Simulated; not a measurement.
# CdCl2: the cell at several levels of theory

Cell and atoms of CdCl2 in the CdCl2-type structure are relaxed in turn with PBE-D3(BJ), r2SCAN+rVV10 and PBE-D4.

The runs shown are made with an electronic-structure code. PAW datasets, plane waves, zero pressure. Computed at 0 K without zero-point motion; spin polarisation is off.

**Experimental background.**

Rhombohedral CdCl₂ is built of Cl–Cd–Cl sandwiches, with cadmium octahedrally coordinated by chlorine through polar bonds within each layer and only weak, largely van der Waals forces between layers. All the values here are compiled ones for the bulk crystal and serve as general benchmarks, not as fine tests.

On hexagonal axes, which hold three layers per cell, the lattice constants are a = 3.846 Å and c = 17.493 Å [5]. The c axis is the more sensitive to how a calculation treats dispersion. Thermal expansion makes a room-temperature cell larger than a static one, by roughly 1% in volume, with the weakly bound stacking direction likely to take the larger share.

The density is given as 4.047 g/cm³ at room temperature [1], 4.05 g/cm³ [3] and 4.08 g/cm³ [2]; the cell above corresponds to the last of these.

At 298.15 K the heat capacity Cp is 17.85 cal/(K mol) and the standard entropy 27.55 cal/(K mol), both from calorimetry [4].

The heat of sublimation, which measures the cohesion of the solid against its vapour, is 196 kJ/mol [6]. Zero-point and thermal terms place such a heat below the static energy difference between crystal and free molecules, by roughly a few kJ/mol.

In X-ray photoelectron spectroscopy the Cd 3d₅/₂ level lies at 406.1 ± 0.3 eV, with C 1s at 284.8 eV as the reference [7].

Sources

[1] a printed reference work, on flux growth of oxide single crystals
[2] a printed reference work, on physical properties of inorganic compounds
[3] a printed reference work, on properties of materials for thin film deposition
[4] a printed reference work, on thermochemical properties of bromine and cadmium compounds
[5] a printed reference work, on crystal structure data of inorganic compounds
[6] a printed reference work, on sublimation and evaporation heats of compounds
[7] a printed reference work, on XPS reference binding energies of cadmium compounds

The runs below aren't set against these values.

### Step 1. The cell

This is the cell as the run starts from it, not yet at rest; its lengths are not the crystal's.

It is trigonal, R-3m (No. 166); a = 3.537 Å, c = 17.344 Å in the conventional setting, 20.87 Å³ an atom. Near Cd stand 6 Cl at 2.50 Å; near Cl stand 3 Cd at 2.50 Å.

As a file:

```cif
data_structure
_symmetry_space_group_name_H-M 'R-3m:H'
_symmetry_Int_Tables_number 166
_cell_length_a 3.5367
_cell_length_b 3.5367
_cell_length_c 17.3436
_cell_angle_alpha 90.000
_cell_angle_beta 90.000
_cell_angle_gamma 120.000
_cell_volume 187.87
loop_
_atom_site_label
_atom_site_type_symbol
_atom_site_symmetry_multiplicity
_atom_site_Wyckoff_symbol
_atom_site_fract_x
_atom_site_fract_y
_atom_site_fract_z
_atom_site_occupancy
Cd1 Cd 3 a 0.00000 0.00000 0.00000 1
Cl1 Cl 6 c 0.33333 0.66667 0.91714 1
```

### Step 2. Relaxing with PBE-D3(BJ)

File input.yaml:

```yaml
crystal:
  lattice:
    - [1.76835369, 1.0209594789, 5.781197406]
    - [-1.76835369, 1.0209594789, 5.781197406]
    - [0.0, -2.0419189579, 5.781197406]
  atoms:
    - { symbol: Cd, position: [0.0, 0.0, 0.0] }
    - { symbol: Cl, position: [0.2504728345, 0.2504728345, 0.2504728345] }
    - { symbol: Cl, position: [0.7495271655, 0.7495271655, 0.7495271655] }
kpoints:
  mp_grid: { grid: [8, 8, 8] }
hamiltonian:
  xc: pbe
  dispersion: d3bj
scf:
  occupations: { method: fermi_dirac, width: 0.02 }
relax:
  f_tol: 0.005
  cell: {}
```

Run with:

```console
dft run input.yaml --threads 2 --pin off --max-ram 2211MiB --backend cpu --events-out ev --progress --plain --runs-dir out
```

Standard output:

```text
Warning: RAYON_NUM_THREADS=2 ignored (pool sized by the plan → 2); use --threads N
basis.fft_grid_basis auto: the FFT boxes are laid along the combinations [[1, 0, -1], [0, 1, -1], [0, 0, 1]] of the cell's own vectors, 3.537, 3.537 and 6.131 Å long. The dense box has 24×24×45 points. Along the cell's own vectors, as sized, it would have 45×45×45, 3.52 times as many. Of the 12 symmetry operations that the crystal satisfies within crystal.symmetry.tolerance (time reversal apart; of a slab, those that keep its plane) the dense box along the cell's own vectors carries 12, and the one as laid loses 8 of those. basis.fft_grid_basis: typed keeps the cell's own vectors: state it where this run's energies or levels are differenced outside the engine with another run's, or held beside a run that keeps those vectors.
Engine: dft, x86_64-unknown-linux-gnu
Pseudopotentials: kind: paw
Pseudopotential: Cd, paw, valence charge 20, recommended cutoff 420 eV (normal), Cd.paw
Pseudopotential: Cl, paw, valence charge 7, recommended cutoff 420 eV (normal), Cl.paw
Functional definition: PBE
  parameter kappa = 0.804
  parameter beta = 0.06672455060314922
  exchange = pbe_x(kappa = kappa, mu = beta*pi^2/3)
  correlation = pbe_c(beta = beta)
Crystal: 3 atoms, lattice volume = 62.625 Å³
Basis set: ecut = 420 eV, 1219 PW (Γ), FFT grids on a1−a3, a2−a3, a3, exchange–correlation on 48×48×90 points (8 copies of the dense FFT grid, shifted against one another)
Bands: 21, of which v1, the nominal top of the filled ones, is band 17 counted from 1 (16 counted from 0)
Symmetry: 12 space group operations
Space group: R-3m (ITA 166), of the structure as read, at distance tolerance 4.0e-5 Å
k-points: 65 of 512
Non-local potential: Cd, projectors of the file, l = 0: 3, l = 1: 2, l = 2: 2, l = 3: 1
Non-local potential: Cl, projectors of the file, l = 0: 2, l = 1: 2, l = 2: 2
PAW form: soft (Blöchl's): semilocal exchange-correlation on the pseudo side does not see the compensation charge
PAW one-centre angular grid: Cd, 590 points (default); XC on 64 Gauss nodes
PAW one-centre angular grid: Cl, 110 points (default); XC on 64 Gauss nodes
Initial density: superposition of atomic densities (neutral atoms: chi_scale 0, normalization atom), corrected by the library's trained network
Initial wavefunctions: pseudopotential atomic-orbital guess
Functional: x = pbe(κ = 0.804, μ = 0.2195149727645171), c = pbe(β = 0.06672455060314922)
SCF iter   1: F=—  HF=-10416.943617 eV  |F-HF|=—  |Δ(HF+E_count)|=         —  Δρ=6.62e-4  dr2=2.11e-4  ethr=1.77e-3  ⟨swp⟩=6.3  Hψ=6287  notcnv=0
preconditioner: auto → none  [insulator: Δε(μ)=4.192 eV  Ē_g=13.504 eV  σ=0.020 eV  W_gap=1.00  n_scr=16 (ndim 8)  ℏωp=23.9 eV  f_vac=0.081  D(μ)=0.00/eV (n_scr^D=0)  ε∞_Penn≈4.1]
SCF iter   2: F=—  HF=-10416.944135 eV  |F-HF|=—  |Δ(HF+E_count)|=   5.18e-4  Δρ=3.80e-4  dr2=1.34e-4  ethr=6.19e-7  ⟨swp⟩=2.9  Hψ=3769  notcnv=0
SCF iter   3: F=—  HF=-10416.944111 eV  |F-HF|=—  |Δ(HF+E_count)|=   2.43e-5  Δρ=2.16e-4  dr2=1.42e-5  ethr=3.93e-7  ⟨swp⟩=2.0  Hψ=1726  notcnv=0
SCF iter   4: F=—  HF=-10416.944120 eV  |F-HF|=—  |Δ(HF+E_count)|=   9.39e-6  Δρ=5.52e-5  dr2=2.52e-6  ethr=4.17e-8  ⟨swp⟩=2.0  Hψ=2173  notcnv=0
SCF iter   5: F=—  HF=-10416.944122 eV  |F-HF|=—  |Δ(HF+E_count)|=   1.71e-6  Δρ=1.94e-5  dr2=3.93e-7  ethr=7.42e-9  ⟨swp⟩=2.1  Hψ=1778  notcnv=0
SCF iter   6: F=-10416.944122 eV  HF=-10416.944122 eV  |F-HF|=9.10e-9  |Δ(HF+E_count)|=   1.11e-7  Δρ=6.74e-6  dr2=2.71e-8  ethr=2.94e-10  ⟨swp⟩=4.5  Hψ=4643  notcnv=0
SCF 1 converged in 6 iterations: F = -10416.944122 eV  dr2 = 2.71e-8
relax step   1: F+E_penalty+E_count = -10416.94412218 eV  Δ(F+E_penalty+E_count) = +0.000e0 eV  max|allowed force component| = 1.385e0 eV/Å  Δτ_max = 0.0000 Å  P = +14.033 GPa  Ω = 62.625 Å³  (6 SCF iters, dr2 threshold 1.00e-7 eV, accepted)
Crystal: 3 atoms, lattice volume = 69.924 Å³
Basis set: ecut = 420 eV, 1381 PW (Γ), FFT grids on a1−a3, a2−a3, a3, exchange–correlation on 48×48×90 points (8 copies of the dense FFT grid, shifted against one another)
Initial density: handed on by an earlier stage of this run
Initial wavefunctions: those handed on with the density
iter 1 solved again at ethr=1.90e-4 eV; its pass at ethr=3.10e-3 eV (dr2=6.45e-2 eV) is discarded
SCF iter   1: F=—  HF=-10417.402229 eV  |F-HF|=—  |Δ(HF+E_count)|=         —  Δρ=5.66e-3  dr2=6.45e-2  ethr=1.90e-4  ⟨swp⟩=1.2  Hψ=8630  notcnv=0
preconditioner: auto → none  [insulator: Δε(μ)=3.659 eV  Ē_g=12.783 eV  σ=0.020 eV  W_gap=1.00  n_scr=16 (ndim 8)  ℏωp=22.6 eV  f_vac=0.103  D(μ)=0.00/eV (n_scr^D=0)  ε∞_Penn≈4.1]
SCF iter   2: F=—  HF=-10417.387080 eV  |F-HF|=—  |Δ(HF+E_count)|=   1.51e-2  Δρ=4.62e-3  dr2=2.02e-2  ethr=1.90e-4  ⟨swp⟩=3.0  Hψ=2563  notcnv=0
SCF iter   3: F=—  HF=-10417.381884 eV  |F-HF|=—  |Δ(HF+E_count)|=   5.20e-3  Δρ=1.48e-3  dr2=1.10e-3  ethr=5.94e-5  ⟨swp⟩=3.4  Hψ=2824  notcnv=0
SCF iter   4: F=—  HF=-10417.381784 eV  |F-HF|=—  |Δ(HF+E_count)|=   9.99e-5  Δρ=2.52e-4  dr2=4.26e-5  ethr=3.24e-6  ⟨swp⟩=2.5  Hψ=2329  notcnv=0
SCF iter   5: F=—  HF=-10417.381801 eV  |F-HF|=—  |Δ(HF+E_count)|=   1.69e-5  Δρ=8.53e-5  dr2=3.14e-6  ethr=1.25e-7  ⟨swp⟩=2.0  Hψ=2148  notcnv=0
SCF iter   6: F=-10417.381803 eV  HF=-10417.381803 eV  |F-HF|=4.27e-8  |Δ(HF+E_count)|=   2.01e-6  Δρ=2.37e-5  dr2=2.63e-7  ethr=8.82e-10  ⟨swp⟩=4.4  Hψ=4813  notcnv=0
SCF 2 converged in 6 iterations: F = -10417.381803 eV  dr2 = 2.63e-7
relax step   2: F+E_penalty+E_count = -10417.38180277 eV  Δ(F+E_penalty+E_count) = -4.377e-1 eV  max|allowed force component| = 1.518e-2 eV/Å  Δτ_max = 0.0508 Å  P = +2.470 GPa  Ω = 69.924 Å³  energy of the carried Pulay correction = -1.509e-3 eV  (6 SCF iters, dr2 threshold 3.00e-7 eV, accepted)
Crystal: 3 atoms, lattice volume = 78.569 Å³
Basis set: ecut = 420 eV, 1545 PW (Γ), FFT grids on a1−a3, a2−a3, a3, exchange–correlation on 48×48×90 points (8 copies of the dense FFT grid, shifted against one another)
iter 1 solved again at ethr=6.39e-4 eV; its pass at ethr=3.10e-3 eV (dr2=2.17e-1 eV) is discarded
SCF iter   1: F=—  HF=-10417.483551 eV  |F-HF|=—  |Δ(HF+E_count)|=         —  Δρ=1.01e-2  dr2=2.16e-1  ethr=6.39e-4  ⟨swp⟩=1.0  Hψ=8779  notcnv=0
preconditioner: auto → Resta (q_TF=auto, 2.373 Å⁻¹)  ε∞=3.9  [insulator: Δε(μ)=3.724 eV  Ē_g=12.620 eV  σ=0.020 eV  W_gap=1.00  n_scr=22 (ndim 8)  ℏωp=21.4 eV  f_vac=0.195  D(μ)=0.00/eV (n_scr^D=0)  ε∞_Penn≈3.9]
SCF iter   2: F=—  HF=-10417.426666 eV  |F-HF|=—  |Δ(HF+E_count)|=   5.69e-2  Δρ=4.48e-3  dr2=3.68e-2  ethr=6.35e-4  ⟨swp⟩=2.0  Hψ=1953  notcnv=0
SCF iter   3: F=—  HF=-10417.415450 eV  |F-HF|=—  |Δ(HF+E_count)|=   1.12e-2  Δρ=1.32e-3  dr2=3.25e-3  ethr=1.08e-4  ⟨swp⟩=2.2  Hψ=2240  notcnv=0
SCF iter   4: F=—  HF=-10417.414805 eV  |F-HF|=—  |Δ(HF+E_count)|=   6.45e-4  Δρ=6.59e-4  dr2=3.64e-4  ethr=9.55e-6  ⟨swp⟩=2.0  Hψ=2343  notcnv=0
SCF iter   5: F=—  HF=-10417.414853 eV  |F-HF|=—  |Δ(HF+E_count)|=   4.73e-5  Δρ=1.88e-4  dr2=3.02e-5  ethr=1.07e-6  ⟨swp⟩=2.7  Hψ=2637  notcnv=0
SCF iter   6: F=—  HF=-10417.414929 eV  |F-HF|=—  |Δ(HF+E_count)|=   7.66e-5  Δρ=4.19e-5  dr2=1.05e-6  ethr=8.87e-8  ⟨swp⟩=2.0  Hψ=1837  notcnv=0
SCF iter   7: F=-10417.414932 eV  HF=-10417.414932 eV  |F-HF|=2.13e-7  |Δ(HF+E_count)|=   2.85e-6  Δρ=6.64e-6  dr2=4.18e-8  ethr=8.82e-10  ⟨swp⟩=4.2  Hψ=4679  notcnv=0
SCF 3 converged in 7 iterations: F = -10417.414932 eV  dr2 = 4.18e-8
relax step   3: F+E_penalty+E_count = -10417.41493240 eV  Δ(F+E_penalty+E_count) = -3.313e-2 eV  max|allowed force component| = 2.843e-1 eV/Å  Δτ_max = 0.1531 Å  P = +0.544 GPa  Ω = 78.569 Å³  energy of the carried Pulay correction = -3.076e-3 eV  (7 SCF iters, dr2 threshold 3.00e-7 eV, accepted)
[... 11 lines left out ...]
relax step   4: F+E_penalty+E_count = -10417.43367183 eV  Δ(F+E_penalty+E_count) = -1.874e-2 eV  max|allowed force component| = 5.598e-2 eV/Å  Δτ_max = 0.0667 Å  P = +0.146 GPa  Ω = 76.197 Å³  energy of the carried Pulay correction = -2.667e-3 eV  (6 SCF iters, dr2 threshold 3.00e-7 eV, accepted)
[... 9 lines left out ...]
relax step   5: F+E_penalty+E_count = -10417.43487012 eV  Δ(F+E_penalty+E_count) = -1.198e-3 eV  max|allowed force component| = 1.478e-2 eV/Å  Δτ_max = 0.0147 Å  P = +0.002 GPa  Ω = 75.695 Å³  energy of the carried Pulay correction = -2.578e-3 eV  (5 SCF iters, dr2 threshold 1.96e-7 eV, accepted)
[... 11 lines left out ...]
relax step   6: F+E_penalty+E_count = -10417.43502008 eV  Δ(F+E_penalty+E_count) = -1.500e-4 eV  max|allowed force component| = 1.037e-3 eV/Å  Δτ_max = 0.0059 Å  P = -0.002 GPa  Ω = 75.435 Å³  energy of the carried Pulay correction = -2.532e-3 eV  (6 SCF iters, dr2 threshold 1.37e-8 eV, accepted)
[... 10 lines left out ...]
relax step   7: F+E_penalty+E_count = -10417.43769019 eV  Δ(F+E_penalty+E_count) = -2.670e-3 eV  max|allowed force component| = 9.814e-4 eV/Å  Δτ_max = 0.0000 Å  P = +0.033 GPa  Ω = 75.435 Å³  stress off target by 5.35e-2 GPa  SCF on the basis re-selected at this cell (its energy is not comparable with the rows above)  (5 SCF iters)
[... 10 lines left out ...]
relax step   8: F+E_penalty+E_count = -10417.43771155 eV  Δ(F+E_penalty+E_count) = -2.136e-5 eV  max|allowed force component| = 7.845e-4 eV/Å  Δτ_max = 0.0004 Å  P = -0.001 GPa  Ω = 75.454 Å³  energy of the carried Pulay correction = -3.188e-6 eV  (5 SCF iters, dr2 threshold 7.16e-9 eV, accepted)
iter 1 solved again at ethr=2.16e-7 eV; its pass at ethr=3.10e-3 eV (dr2=7.33e-5 eV) is discarded
SCF iter   1: F=—  HF=-10417.437704 eV  |F-HF|=—  |Δ(HF+E_count)|=         —  Δρ=2.67e-6  dr2=1.66e-9  ethr=2.16e-7  ⟨swp⟩=3.0  Hψ=9990  notcnv=0
eigensolver tolerance schedule: the retry pair's looser diagonalisation over-reported the residual by 44188.42 of it (diagonalisation noise at an unbounded share of the residual, at the tolerance the schedule requests for it); recorded, not acted on — ethr = c·dr2/N_el stays at c = 1.0e-1
preconditioner: auto → Resta (q_TF=auto, 2.389 Å⁻¹)  ε∞=4.0  [insulator: Δε(μ)=3.459 eV  Ē_g=12.690 eV  σ=0.020 eV  W_gap=1.00  n_scr=22 (ndim 8)  ℏωp=21.8 eV  f_vac=0.133  D(μ)=0.00/eV (n_scr^D=0)  ε∞_Penn≈4.0]
SCF iter   2: F=—  HF=-10417.437716 eV  |F-HF|=—  |Δ(HF+E_count)|=   1.21e-5  Δρ=1.30e-6  dr2=4.68e-10  ethr=4.88e-12  ⟨swp⟩=3.1  Hψ=3320  notcnv=0
SCF iter   3: F=—  HF=-10417.437716 eV  |F-HF|=—  |Δ(HF+E_count)|=  4.00e-10  Δρ=4.88e-7  dr2=9.22e-11  ethr=1.38e-12  ⟨swp⟩=2.6  Hψ=2347  notcnv=0
SCF iter   4: F=-10417.437716 eV  HF=-10417.437716 eV  |F-HF|=9.09e-12  |Δ(HF+E_count)|=  1.47e-10  Δρ=1.01e-7  dr2=1.01e-11  ethr=1.00e-12  ⟨swp⟩=5.9  Hψ=5952  notcnv=0
SCF 9 converged in 4 iterations: F = -10417.437716 eV  dr2 = 1.01e-11
relax step   9: F+E_penalty+E_count = -10417.43771647 eV  Δ(F+E_penalty+E_count) = -4.923e-6 eV  max|allowed force component| = 7.870e-4 eV/Å  Δτ_max = 0.0000 Å  P = -0.001 GPa  Ω = 75.454 Å³  stress off target by 5.85e-3 GPa  SCF on the basis re-selected at this cell (its energy is not comparable with the rows above)  (4 SCF iters)
basis re-selected at this cell: Δ(F+E_penalty+E_count) = -4.923e-6 eV, ΔP = -0.000 GPa vs the last step (what re-selecting the basis moved, of the pressure what is left beyond the Pulay correction that the steps carried, after the strain that the cell walked since its last selection, with what the two solves' SCF thresholds leave and, on support functions, any second-order correction that the steps lacked; it is no measure of the basis error at this ecutwfc). This SCF's stress stands 5.85e-3 GPa from its target on what of the cell is left free (relax.cell.stress_tol is 5.00e-2 GPa) and its largest allowed force component is 7.87e-4 eV/Å (relax.f_tol is 5.00e-3 eV/Å): within both
SCF converged after 4 iterations
Free energy (F): -10417.437716 eV
Harris-Foulkes:  -10417.437716 eV  (|F-HF|=9.09e-12)
Internal energy: -10417.437716 eV  (E = F + TS)
E sigma→0 (E₀):  -10417.437716 eV
Fermi energy:    5.537537 eV
--- Per-component energies (eV) ---
  E_band       = -571.298118
  E_kinetic    = 826.567321
  E_local      = -5033.553116  (includes V_loc(G=0)·N_el)
  E_nonlocal   = 92.521652
  E_hartree    = 2272.171548
  E_xc         = -390.045402
  E_vxc        = -464.412557  (∫ρ·V_xc dr)
  E_paw        = -5403.662319  (= ΣΔE_a)
  E_vpaw       = -536.764870  (= ΣTr[D̂ρ^β])
  E_aug_tail   = 0.000193  (compensation charges beyond the density's cutoff)
  E_ewald      = -2780.727001
  E_disp       = -0.710593  (pairwise vdW)
  E_smearing   = -0.000000  (= −TS)
  E_closure    = 0.000000  (closes the sum)
  Σ components = -10417.437716   (vs F -10417.437716, Δ=0.00e0)
--- Forces (eV/Å), atoms counted from 1 ---
  atom   1  Cd    -0.00000000     0.00000000     0.00000000
  atom   2  Cl     0.00000000    -0.00000000     0.00078705
  atom   3  Cl    -0.00000000     0.00000000    -0.00078705
  max |Σ_I F_I| component: 1.18e-30 eV/Å
--- Stress (GPa, compression-positive) ---
        0.002046       0.000000       0.000000
        0.000000       0.002046       0.000000
        0.000000       0.000000      -0.005847
  P = ⅓ Tr σ = -0.0006 GPa (-0.006 kbar)
--- Relaxed structure (7 steps of the walk, 7 accepted, 2 SCFs on fresh bases) ---
  F+E_penalty+E_count = -10417.43771647 eV   max|allowed force component| = 7.870e-4 eV/Å   (the final SCF, on the basis selected at the relaxed cell)
  cell:  # Å, volume = 75.4542 Å³
    - [1.928059889860035, 1.1131658964075193, 5.859382729889689]
    - [-1.928059889860035, 1.1131658964075193, 5.859382729889689]
    - [2.2215764764284773e-17, -2.2263317928657145, 5.859382729880062]
  atoms:
    - { symbol: Cd, position: [-8.032936741931627e-19, -8.032936741931621e-19, -8.032936741816701e-19] }
    - { symbol: Cl, position: [0.25130974320760424, 0.2513097432076042, 0.2513097432076042] }
    - { symbol: Cl, position: [0.7486902567923959, 0.7486902567923959, 0.7486902567923958] }
```

Wall time 59 s (2 threads of Intel Xeon at 2.50GHz (Skylake/Cascade Lake), shared host); peak memory 0.42 GiB.

The steps:

```
step  energy change (meV/atom)  largest force (eV/Å)  pressure (GPa)  volume (Å³/atom)
   1                       0.0                1.3850           14.03            20.875
   2                    -145.9                0.0152            2.47            23.308
   3                    -156.9                0.2843            0.54            26.190
   4                    -163.2                0.0560            0.15            25.399
   5                    -163.6                0.0148            0.00            25.232
   6                    -163.6                0.0010            0.00            25.145
   7                    -164.5                0.0010            0.03            25.145
   8                    -164.5                0.0008            0.00            25.151
   9                    -164.5                0.0008            0.00            25.151
```

Step 7 solves the same cell on a plane-wave basis chosen anew, so the energy can jump there without a move.

The table lists every geometry solved, with passes on a fresh basis, whose energies don't compare exactly with the rows above.

|  | before | after | change |
| --- | --- | --- | --- |
| a (Å) | 3.537 | 3.856 | +9.03 % |
| c (Å) | 17.344 | 17.578 | +1.35 % |
| volume (Å³/atom) | 20.875 | 25.151 | +20.49 % |
| shortest distance (Å) | 2.497 | 2.652 | +6.23 % |
| space group | R-3m | R-3m | same |

[end of part 1 of 3]
